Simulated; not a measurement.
**Equation of state of chromium, bcc**

Theory: DFT, PBEsol, plane waves (420 eV) with PAW, scalar-relativistic. (PAW data from PBE, frozen cores regenerated.)

The cell is scaled uniformly from the relaxed one, with fractional coordinates and shape fixed. Energies are extrapolated to zero smearing, pressures are those at the given smearing. Magnetic state: spin not included.

| V (Å³/atom) | E − E₀ (meV/atom) | P (GPa) |
| --- | --- | --- |
| 9.813 | 174.0 | 46.84 |
| 10.259 | 71.4 | 27.88 |
| 10.705 | 16.3 | 12.50 |
| 11.152 | 0.0 | 0.01 |
| 11.598 | 15.0 | -10.14 |
| 12.044 | 55.6 | -18.38 |
| 12.490 | 116.9 | -25.03 |

Task: Fit a third-order Birch-Murnaghan equation.

Result: V₀ = 11.15 Å³/atom, B₀ = 281 GPa, B₀′ = 4.2.

Time and hardware: 7 timed runs behind this (PBEsol equation of state) took 0.98 to 1.1 s of wall time each (median 1.1 s), on 4 threads (processor not recorded). The program was a development build.
